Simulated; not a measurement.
# How well the gap of AlGaAs2 (zincblende [001] superlattice) (Pmm2) can be computed

Wanted: the gap of AlGaAs2 (zincblende [001] superlattice) (Pmm2) by functionals, hybrids and G0W0, carried to the basis limit, with what remains uncertain.

Calculated with an electronic-structure code; density functionals, hybrids, G0W0, plane waves, PAW.

The structure was built from a prototype and need not be the compound's stable phase.

## (1) The starting structure

It takes space group P-4m2 (No. 115, tetragonal). The conventional cell has a = 4.000 Å, b = 4.000 Å, c = 11.315 Å, α = 90.00°, β = 90.00°, γ = 90.00°. Nearest to Ga lie 4 As at 2.45 Å. Nearest to As lie 4 Ga at 2.45 Å. Nearest to As lie 2 Al at 2.45 Å and 2 Ga at 2.45 Å. Nearest to Al lie 4 As at 2.45 Å. Nearest to As lie 4 Al at 2.45 Å. It derives from GaAs. Farther neighbours are not listed. That group holds within 0.01 Å; judged at 0.001 Å it is Pmm2 (No. 25).

The start is a generated structure, not a measured one. The default PAW set here is soft_2. Its files were made with PBE.

## (2) Relaxing the structure

A relaxation at this level of theory: leftover forces would pass straight into the levels.

This step: DFT, PBEsol, plane waves, PAW.

The input, input.yaml:

```yaml
crystal:
  lattice:
    - [4.0002798379, 0.0, 0.0]
    - [0.0, 4.0002798379, 0.0]
    - [0.0, 0.0, 11.3145044553]
  atoms:
    - { symbol: Ga, position: [0.0, 0.0, 0.0625784391] }
    - { symbol: As, position: [0.5, 0.0, 0.1874215609] }
    - { symbol: Ga, position: [0.5, 0.5, 0.3122646826] }
    - { symbol: As, position: [0.0, 0.5, 0.4371078043] }
    - { symbol: Al, position: [0.0, 0.0, 0.561950926] }
    - { symbol: As, position: [0.5, 0.0, 0.6871078043] }
    - { symbol: Al, position: [0.5, 0.5, 0.8122646826] }
    - { symbol: As, position: [0.0, 0.5, 0.9374215609] }
kpoints:
  mp_grid: { grid: [6, 6, 2] }
hamiltonian:
  xc: pbesol
scf:
  occupations: { method: fermi_dirac, width: 0.02 }
relax:
  f_tol: 0.015
  max_steps: 100
  cell: {}
```

Launch:

```bash
> dft run input.yaml --threads 3 --pin off --max-ram 92160MiB --backend cuda --events-out ev --progress --plain --runs-dir out --devices 1 --max-vram 13GiB  # rebuilt from the run's record
```

Numbers of over 12 decimals in the logs are rounded to 6 here.

Log:

```text
GPUs: using 1 of 1 available (devices: 1).
Engine: dft, x86_64-unknown-linux-gnu
Pseudopotentials: kind: paw
Pseudopotential: Ga, paw, valence charge 13, recommended cutoff 420 eV (normal), Ga.paw
Pseudopotential: As, paw, valence charge 15, recommended cutoff 420 eV (normal), As.paw
Pseudopotential: Al, paw, valence charge 3, recommended cutoff 420 eV (normal), Al.paw
Functional definition: PBEsol
  exchange = pbesol_x
  correlation = pbesol_c
device memory: the entry about to start is reckoned to put 2.9 GiB on a device that reports 54.7 GiB free (of which the cap on the GPU budget leaves the run 13.0 GiB)
GPU FFT provider: cuFFT
GPU libraries: cuBLAS 13.8.2, cuFFT 12.4.0, cuSOLVER 12.3.4
Crystal: 8 atoms, lattice volume = 181.057 Å³
Basis set: ecut = 420 eV, 3549 PW (Γ), exchange–correlation on 54×54×160 points (8 copies of the dense FFT grid, shifted against one another)
Bands: 56, of which v1, the nominal top of the filled ones, is band 46 counted from 1 (45 counted from 0)
Symmetry: 4 space group operations
Space group: Pmm2 (ITA 25), of the structure as read, at distance tolerance 5.7e-5 Å
k-points: 32 of 72
Non-local potential: Ga, projectors of the file, l = 0: 2, l = 1: 2, l = 2: 3, l = 3: 1
Non-local potential: As, projectors of the file, l = 0: 2, l = 1: 2, l = 2: 3, l = 3: 1
Non-local potential: Al, projectors of the file, l = 0: 2, l = 1: 2, l = 2: 1
PAW form: soft (Blöchl's): semilocal exchange-correlation on the pseudo side does not see the compensation charge
PAW frozen core: Ga, regenerated for the run's functional, and the local potential with it (the file was generated under x = pbe(κ = 0.804, μ = 0.219515), c = pbe(β = 0.066725))
PAW frozen core: As, regenerated for the run's functional, and the local potential with it (the file was generated under x = pbe(κ = 0.804, μ = 0.219515), c = pbe(β = 0.066725))
PAW frozen core: Al, regenerated for the run's functional, and the local potential with it (the file was generated under x = pbe(κ = 0.804, μ = 0.219515), c = pbe(β = 0.066725))
PAW one-centre angular grid: Ga, 590 points (default); XC on 64 Gauss nodes
PAW one-centre angular grid: As, 590 points (default); XC on 64 Gauss nodes
PAW one-centre angular grid: Al, 110 points (default); XC on 64 Gauss nodes
Initial density: superposition of atomic densities (neutral atoms: chi_scale 0, normalization atom), corrected by the library's trained network
Initial wavefunctions: pseudopotential atomic-orbital guess
GPU buffer pool allocated for 58320 grid points (all kernels)
GPU transforms: local potential and band sums: pruned to the plane-wave sphere, on 27×27×75
Functional: x = pbesol(κ = 0.804, μ = 0.123457), c = pbesol(β = 0.046)
[...]
SCF converged after 5 iterations
Free energy (F): -27790.561196 eV
Harris-Foulkes:  -27790.561196 eV  (|F-HF|=5.46e-11)
Internal energy: -27790.561196 eV  (E = F + TS)
E sigma→0 (E₀):  -27790.561196 eV
Fermi energy:    7.644878 eV
--- Per-component energies (eV) ---
  E_band       = -1188.103951
  E_kinetic    = 691.774051
  E_local      = -13454.555558  (includes V_loc(G=0)·N_el)
  E_nonlocal   = -1799.574438
  E_hartree    = 6887.013678
  E_xc         = -530.177926
  E_vxc        = -491.194515  (∫ρ·V_xc dr)
  E_paw        = -11982.381126  (= ΣΔE_a)
  E_vpaw       = 91.419088  (= ΣTr[D̂ρ^β])
  E_aug_tail   = -0.000252  (compensation charges beyond the density's cutoff)
  E_ewald      = -7608.289572
  E_core_change = 5.629948  (= ΣΔE_core)
  E_smearing   = -0.000000  (= −TS)
  E_closure    = 0.000000  (closes the sum)
  Σ components = -27790.561196   (vs F -27790.561196, Δ=0.00e0)
--- Forces (eV/Å), atoms counted from 1 ---
  atom   1  Ga     0.00000000     0.00000000     0.00032848
  atom   2  As     0.00000000     0.00000000    -0.00062667
  atom   3  Ga     0.00000000     0.00000000    -0.00089408
  atom   4  As     0.00000000     0.00000000    -0.00113052
  atom   5  Al     0.00000000     0.00000000    -0.00081865
  atom   6  As     0.00000000     0.00000000    -0.00001878
  atom   7  Al     0.00000000     0.00000000     0.00120085
  atom   8  As     0.00000000     0.00000000     0.00195948
  max |Σ_I F_I| component: 1.05e-7 eV/Å
--- Stress (GPa, compression-positive) ---
       -0.002676       0.000000       0.000000
        0.000000      -0.005072       0.000000
        0.000000       0.000000      -0.005217
  P = ⅓ Tr σ = -0.0043 GPa (-0.043 kbar)
--- Band table (eV; the first three rows and the last of 32) ---
  k-point 0: bands = [... 42 lower, 5.5777, 7.0991, 7.0992, 7.1007, 8.1678, 8.4303, 8.8958, 9.3795, ... 6 higher]
  k-point 1: bands = [... 42 lower, 6.3896, 6.3897, 6.6369, 6.6371, 8.4807, 8.7988, 9.3137, 9.3709, ... 6 higher]
  k-point 2: bands = [... 42 lower, 5.6760, 5.6951, 6.5137, 7.0100, 8.8166, 9.2986, 9.7720, 9.9837, ... 6 higher]
  k-point 31: bands = [... 42 lower, 4.2591, 4.2942, 4.3167, 4.3394, 9.2681, 9.4978, 9.5920, 9.8224, ... 6 higher]
--- Relaxed structure (3 steps of the walk, 3 accepted, 1 SCFs on fresh bases) ---
  F+E_penalty+E_count = -27790.56119558 eV   max|allowed force component| = 1.959e-3 eV/Å   (the final SCF, on the basis selected at the relaxed cell)
  cell:  # Å, volume = 182.0195 Å³
    - [4.012032, 0.0, 0.0]
    - [0.0, 4.012109, 0.0]
    - [0.0, 0.0, 11.307871]
  atoms:
    - { symbol: Ga, position: [0.0, 0.0, 0.062657] }
    - { symbol: As, position: [0.5, 0.0, 0.187274] }
    - { symbol: Ga, position: [0.5, 0.5, 0.311880] }
    - { symbol: As, position: [0.0, 0.5, 0.436949] }
    - { symbol: Al, position: [0.0, 0.0, 0.561923] }
    - { symbol: As, position: [0.5, 0.0, 0.687261] }
    - { symbol: Al, position: [0.5, 0.5, 0.812596] }
    - { symbol: As, position: [0.0, 0.5, 0.937576] }
```

Wall time 13 s (1 × NVIDIA H100 80GB HBM3 (shared by 6 runs) with 3 threads of AMD EPYC 7R13 (Zen 3), shared host); peak memory 1 GiB; 23 s of CPU time.

Relaxation path:

| step | energy less that of the first step (eV) | largest force component (eV/Å) | pressure (GPa) | volume (Å³) |
| --- | --- | --- | --- | --- |
| 1 | 0.0000 | 0.0356 | 0.38 | 181.06 |
| 2 | -0.0013 | 0.0066 | 0.03 | 181.92 |
| 3 | -0.0014 | 0.0020 | -0.01 | 182.02 |
| 4* | -0.0015 | 0.0020 | 0.00 | 182.02 |

Relaxation steps marked * repeat the geometry before them on a plane-wave basis chosen anew for their cell, so energy and pressure can jump there.

Forces are held to the 4 operations that the run works with; a distortion that breaks them can't arise in this run.

```csv
cell as run,before,after,change
a (Å),4.000,4.012,+0.3 %
b (Å),4.000,4.012,+0.3 %
c (Å),11.315,11.308,-0.1 %
volume (Å³/atom),22.63,22.75,+0.5 %
```

## (3) PBEsol bands

Levels along a band path, at the cheap level, show where the edges lie and whether the meshes to come will hold them.

The input, input.yaml:

```yaml
crystal:
  lattice:
    - [4.0120320543, 0.0, 0.0]
    - [0.0, 4.0121092256, 0.0]
    - [0.0, 0.0, 11.3078709731]
  atoms:
    - { symbol: Ga, position: [0.0, 0.0, 0.0626570106] }
    - { symbol: As, position: [0.5, 0.0, 0.1872739723] }
    - { symbol: Ga, position: [0.5, 0.5, 0.3118804837] }
    - { symbol: As, position: [0.0, 0.5, 0.4369493004] }
    - { symbol: Al, position: [0.0, 0.0, 0.5619231125] }
    - { symbol: As, position: [0.5, 0.0, 0.6872612803] }
    - { symbol: Al, position: [0.5, 0.5, 0.8125963987] }
    - { symbol: As, position: [0.0, 0.5, 0.9375759023] }
kpoints:
  mp_grid: { grid: [6, 6, 2] }
  band_path:
    path:
      - [[0.0, 0.0, 0.0], [0.5, 0.0, 0.0], [0.5, 0.5, 0.0], [0.0, 0.5, 0.0], [0.0, 0.0, 0.0], [0.0, 0.0, 0.5], [0.5, 0.0, 0.5], [0.5, 0.5, 0.5], [0.0, 0.5, 0.5], [0.0, 0.0, 0.5]]
      - [[0.5, 0.0, 0.0], [0.5, 0.0, 0.5]]
      - [[0.0, 0.5, 0.0], [0.0, 0.5, 0.5]]
      - [[0.5, 0.5, 0.0], [0.5, 0.5, 0.5]]
    npoints: 10
hamiltonian:
  xc: pbesol
scf:
  occupations: { method: fermi_dirac, width: 0.02 }
  n_extra_bands: 6
output:
  eigenvalues: true
  forces: true
  stress: true
  write_density: true
  write_potential: true
  elf: true
  volumetric_format: npy
```

Log:

```text
Warning: 4 symmetry operations that the atoms keep within the bar at which the run's group was sought (crystal.symmetry.tolerance 1.0e-5, or twice it) were not taken beside the 4 unitary ones that the detection took (of a slab, those that keep its plane). If the more symmetric cell is meant, write the vectors of crystal.lattice to more decimals, or, with the positions in fractional coordinates, give it by lengths and [...]
[...]
GPUs: using 1 of 1 available (devices: 1).
[...]
GPU FFT provider: cuFFT
GPU libraries: cuBLAS 13.8.2, cuFFT 12.4.0, cuSOLVER 12.3.4
Crystal: 8 atoms, lattice volume = 182.020 Å³
Basis set: ecut = 420 eV, 3549 PW (Γ), exchange–correlation on 54×54×160 points (8 copies of the dense FFT grid, shifted against one another)
Bands: 52, of which v1, the nominal top of the filled ones, is band 46 counted from 1 (45 counted from 0)
Symmetry: 4 space group operations
[...]
k-points: 32 of 72
[...]
GPU buffer pool allocated for 58320 grid points (all kernels)
[...]
SCF iter   1: F=—  HF=-27790.571308 eV  |F-HF|=—  |Δ(HF+E_count)|=         —  Δρ=2.88e-3  dr2=2.74e-2  ethr=1.77e-3  ⟨swp⟩=6.6  Hψ=6279  notcnv=0
[...]
SCF iter   8: F=-27790.561196 eV  HF=-27790.561196 eV  |F-HF|=2.43e-9  |Δ(HF+E_count)|=   5.36e-8  Δρ=2.05e-6  dr2=6.88e-9  ethr=7.59e-11  ⟨swp⟩=8.0  Hψ=13666  notcnv=0
SCF 1 converged in 8 iterations: F = -27790.561196 eV  dr2 = 6.88e-9
[...]
NSCF: frozen V_eff on 124 k-points
SCF converged after 8 iterations
Free energy (F): -27790.561196 eV
[...]
Internal energy: -27790.561196 eV  (E = F + TS)
E sigma→0 (E₀):  -27790.561196 eV
Fermi energy:    7.644878 eV
[...]
--- Forces (eV/Å), atoms counted from 1 ---
  atom   1  Ga     0.00000000    -0.00000000     0.00033079
  atom   2  As     0.00000000     0.00000000    -0.00062657
  atom   3  Ga     0.00000000    -0.00000000    -0.00089617
  atom   4  As     0.00000000    -0.00000000    -0.00113798
  atom   5  Al    -0.00000000     0.00000000    -0.00082181
  atom   6  As    -0.00000000    -0.00000000    -0.00001788
  atom   7  Al    -0.00000000    -0.00000000     0.00120380
  atom   8  As    -0.00000000    -0.00000000     0.00196577
  max |Σ_I F_I| component: 4.01e-8 eV/Å
--- Stress (GPa, compression-positive) ---
       -0.002749       0.000000      -0.000000
        0.000000      -0.005145      -0.000000
       -0.000000      -0.000000      -0.005282
  P = ⅓ Tr σ = -0.0044 GPa (-0.044 kbar)
--- Band table (eV; the first three rows and the last of 32) ---
  k-point 0: bands = [... 42 lower, 5.5777, 7.0991, 7.0992, 7.1007, 8.1678, 8.4304, 8.8958, 9.3795, ... 2 higher]
  k-point 1: bands = [... 42 lower, 6.3896, 6.3897, 6.6369, 6.6370, 8.4808, 8.7988, 9.3137, 9.3709, ... 2 higher]
  k-point 2: bands = [... 42 lower, 5.6760, 5.6951, 6.5137, 7.0100, 8.8167, 9.2986, 9.7720, 9.9837, ... 2 higher]
  k-point 31: bands = [... 42 lower, 4.2591, 4.2942, 4.3167, 4.3394, 9.2681, 9.4978, 9.5921, 9.8224, ... 2 higher]
```

It took 9.7 s on 1 × NVIDIA H100 80GB HBM3 (shared by 6 runs) with 3 threads; peak memory 1.1 GiB.

Numbers from this step:

```
pressure             : -0.004392 GPa
filled bands         : 46
gap                  : 1.067 eV
valence top at       : Γ
conduction bottom at : Γ
least direct gap     : 1.067 eV
```

The gap is direct, at Γ.

The electronic bands at the labelled points (eV, zero at the top of the highest nominally filled band):

```csv
point,band 43,band 44,band 45,band 46,band 47,band 48,band 49,band 50
Γ,-1.52,0.00,0.00,0.00,1.07,1.33,1.80,2.28
halfway,-1.30,-1.28,-1.18,-0.22,1.96,2.35,2.58,3.01
X,-0.98,-0.97,-0.97,-0.96,1.42,1.45,3.04,3.04
halfway,-2.27,-2.26,-1.74,-1.74,2.64,2.65,3.05,3.14
S,-2.42,-2.41,-2.41,-2.41,1.32,1.35,1.88,1.88
halfway,-2.27,-2.26,-1.74,-1.74,2.64,2.65,3.05,3.14
Y,-0.98,-0.97,-0.97,-0.96,1.42,1.45,3.04,3.04
halfway,-1.30,-1.28,-1.18,-0.22,1.96,2.35,2.58,3.01
Γ,-1.52,0.00,0.00,0.00,1.07,1.33,1.80,2.28
halfway,-1.08,-0.66,-0.17,-0.17,1.34,1.69,1.85,2.03
Z,-0.71,-0.71,-0.46,-0.46,1.38,1.70,2.21,2.27
halfway,-0.68,-0.60,-0.54,-0.49,1.63,2.09,2.30,2.44
U,-1.10,-1.06,-1.00,-0.98,2.16,2.22,2.76,2.79
halfway,-1.84,-1.83,-1.80,-1.80,2.11,2.17,2.46,2.49
R,-2.84,-2.81,-2.78,-2.76,2.17,2.40,2.49,2.72
halfway,-1.84,-1.83,-1.80,-1.80,2.11,2.17,2.46,2.49
T,-1.10,-1.06,-1.00,-0.98,2.16,2.22,2.76,2.79
halfway,-0.68,-0.60,-0.54,-0.49,1.63,2.09,2.30,2.44
Z,-0.71,-0.71,-0.46,-0.46,1.38,1.70,2.21,2.27
jump to X,-0.98,-0.97,-0.97,-0.96,1.42,1.45,3.04,3.04
halfway,-1.11,-1.07,-0.99,-0.97,1.75,1.78,2.96,2.97
U,-1.10,-1.06,-1.00,-0.98,2.16,2.22,2.76,2.79
jump to Y,-0.98,-0.97,-0.97,-0.96,1.42,1.45,3.04,3.04
halfway,-1.11,-1.07,-0.99,-0.97,1.75,1.78,2.96,2.97
T,-1.10,-1.06,-1.00,-0.98,2.16,2.22,2.76,2.79
jump to S,-2.42,-2.41,-2.41,-2.41,1.32,1.35,1.88,1.88
```

Valence density in the ca plane at fractional y = 0.000, with atoms of Ga and As and Al within 0.2 Å of it. It is the smooth field of the valence electrons, not physical close to the nuclei.

Values in e/Å³, 6 rows by 16 columns, each cell a mean:
```
 4  7  0  0  0  0  0  0  0  0  0  0  0  0  0  0
 0  0  1  1  0  0  0  0  0  0  1  1  0  0  0  0
 0  0  8 12  1  0  0  0  0  0  7 13  1  0  0  0
 0  0  5  8  0  0  0  0  0  0  5  8  1  0  0  0
 0  1  0  0  0  0  0  0  0  0  0  0  0  0  0  0
 8 15  0  0  0  0  0  0  0  0  0  0  0  0  0  0
```
Columns run along c (11.3 Å), rows up along a (4.0 Å). Atoms in or near the plane, at fractional coordinates: Ga at (0.06, 0.00), As at (0.19, 0.50), Al at (0.56, 0.00), As at (0.69, 0.50).

ELF in the ca plane at fractional y = 0.000, with atoms of Ga and As and Al within 0.2 Å of it. It is the smooth field of the valence electrons, not physical close to the nuclei.

Ten even steps from '_' (0.01) to '@' (0.89), each cell a mean:
```
::____..::----..__________..----..____..++**==..__________..::::
::::..::==****==::..________::--::..--%%@@%%##++--..________::::
::::--++%%%%##**++--..______....::==%%@@@@%%##**++--..______..::
..--**%%%%**++****++::__________..==%%@@%%**++******--..________
__--**##**::::==****==..________..==####**--::==**##++..________
__--**##++::::--****==..________..--**##++::::--**##++::________
..--**####==--++****--..________..==##%%##==--++****==..________
::--==##%%##******==..________..::==%%@@@@%%##****++::________..
::::::==**####++==::________..::::--**@@@@@@##**==::________..::
::..__..--====::..________..::--..____==%%##++--..________..::::
..__..__::--::..__________..----....::__--==::..__________..::::
```
Columns run along c (11.3 Å), rows up along a (4.0 Å). Atoms in or near the plane, at fractional coordinates: Ga at (0.06, 0.00), As at (0.19, 0.50), Al at (0.56, 0.00), As at (0.69, 0.50).

## (4) PBEsol+SOC

Spin-orbit coupling can split or shift the edges; a non-collinear run measures by how much.

This step: DFT, PBEsol with spin-orbit coupling, plane waves, PAW.

input.yaml, the sections that differ from step 3:

```yaml
kpoints:
  mp_grid: { grid: [6, 6, 2] }
  band_path:
    path:
      - [0.0, 0.0, 0.0]
      - [0.5, 0.0, 0.0]
      - [0.5, 0.5, 0.0]
      - [0.0, 0.5, 0.0]
      - [0.0, 0.0, 0.5]
      - [0.5, 0.0, 0.5]
      - [0.5, 0.5, 0.5]
      - [0.0, 0.5, 0.5]
    npoints: 1
scf:
  occupations: { method: fermi_dirac, width: 0.02 }
  n_extra_bands: 12
magnetization:
  noncollinear: true
  spin_orbit: true
output:
  eigenvalues: true
  forces: true
  stress: true
# crystal, hamiltonian: as in step 3
```

Log:

```text
[...]
GPUs: using 1 of 1 available (devices: 1).
[...]
non-collinear run that drives no moment, with spin-orbit: no starting moment large enough to seed its density (crystal.atoms[].spin), no starting occupations that ask for one, no magnetisation constraint and no magnetic field, so the semilocal B_xc is pinned to zero
[...]
k-point 0: bands = [... 88 lower, 7.2033, 7.2033, 7.2043, 7.2043, 8.1693, 8.1693, 8.4303, 8.4303, ... 8 higher]
  k-point 1: bands = [... 88 lower, 6.5579, 6.5579, 6.7234, 6.7234, 8.4805, 8.4805, 8.7987, 8.7987, ... 8 higher]
  k-point 2: bands = [... 88 lower, 6.4739, 6.5217, 7.0241, 7.0291, 8.8124, 8.8203, 9.2905, 9.3074, ... 8 higher]
  k-point 31: bands = [... 88 lower, 4.3250, 4.3250, 4.3567, 4.3567, 9.2661, 9.2661, 9.4959, 9.4959, ... 8 higher]
[key lines of the parts left out:]
SCF converged after 9 iterations
Magnetization: |M| = 0.0000 μB,  M = (+0.0000, +0.0000, +0.0000) μB
Free energy (F): -27791.200390 eV
Fermi energy:    7.693478 eV
P = ⅓ Tr σ = -0.0098 GPa (-0.098 kbar)
```

It took 9.5 s on 1 × NVIDIA H100 80GB HBM3 (shared by 6 runs) with 3 threads; peak memory 1.1 GiB; 12 s of CPU time.

This step gave:

* pressure: -0.009797 GPa
* gap: 0.9651 eV
* valence top at: Γ
* conduction bottom at: Γ
* least direct gap: 0.9651 eV

The gap stands −0.10 eV against PBEsol.

## (5) HSE06

HSE06 mixes in a quarter of exact exchange at short range. Exchange couples all pairs of k points, which makes a full band path dear, so levels are read on the mesh and at chosen points.

This step: DFT, HSE06, plane waves, PAW.

input.yaml: that of step 4 with these lines changed.

```diff
@@ -15,3 +15,3 @@
 kpoints:
-  mp_grid: { grid: [6, 6, 2] }
+  mp_grid: { grid: [4, 4, 2] }
   band_path:
@@ -28,12 +28,7 @@
 hamiltonian:
-  xc: pbesol
+  xc: hse06
 scf:
-  occupations: { method: fermi_dirac, width: 0.02 }
-  n_extra_bands: 12
-magnetization:
-  noncollinear: true
-  spin_orbit: true
+  occupations: { method: fixed }
+  n_extra_bands: 6
 output:
   eigenvalues: true
-  forces: true
-  stress: true
```

Log:

```text
[...]
GPUs: using 1 of 1 available (devices: 1).
[...]
davidson cushion auto → on  (no smearing: the cushion is to keep the highest requested band from converging to the state above it; pin scf.eigensolver.cushion to override)
[...]
GPU FFT provider: cuFFT
GPU libraries: cuBLAS 13.8.2, cuFFT 12.4.0, cuSOLVER 12.3.4
Crystal: 8 atoms, lattice volume = 182.020 Å³
Basis set: ecut = 420 eV, 3549 PW (Γ)
[...]
Fermi energy:    6.810949 eV
[...]
--- Band table (eV; the first three rows and the last of 18) ---
  k-point 0: bands = [... 42 lower, 5.1479, 6.7865, 6.7866, 6.8109, 8.7911, 8.8998, 9.3633, 9.8464, ... 2 higher]
  k-point 1: bands = [... 42 lower, 6.0309, 6.0310, 6.3035, 6.3037, 8.9189, 9.2320, 9.8482, 9.8773, ... 2 higher]
  k-point 2: bands = [... 42 lower, 5.3873, 5.4083, 5.5679, 6.5449, 9.5372, 10.0230, 10.2133, 10.7124, ... 2 higher]
  k-point 17: bands = [... 42 lower, 3.7643, 3.7872, 3.8142, 3.8255, 9.7243, 9.9615, 10.0535, 10.2909, ... 2 higher]
[key lines of the parts left out:]
Free energy (F): -28075.686419 eV
```

Wall time 45 s (1 × NVIDIA H100 80GB HBM3 (shared by 6 runs) with 3 threads); peak memory 1.5 GiB; 62 s of CPU time.

This step gave:

* gap: 1.980 eV
* valence top at: Γ
* conduction bottom at: Γ
* least direct gap: 1.980 eV

The gap stands +0.91 eV against PBEsol.

(Continued in part 2 of 2.)

[Paths, hosts, dates, memory and timing lines, banners, echoed tables and standing remarks are left out of the program output.]

[Logs are printed without paths, hosts, clocks, repeated set-up lines and the standing remarks that a program may print on its own settings, such as how far it seeks lower states.]

[Runs of the session that timed out or met a known fault of the program may be left out.]

[Cells called generated may have been cut or substituted from an entry of the Crystallography Open Database or the Materials Project.]

[Hosts, paths, dates, database ids (printed as entryN), source tags and the programs' standing remarks are cut or masked in the printed files.]
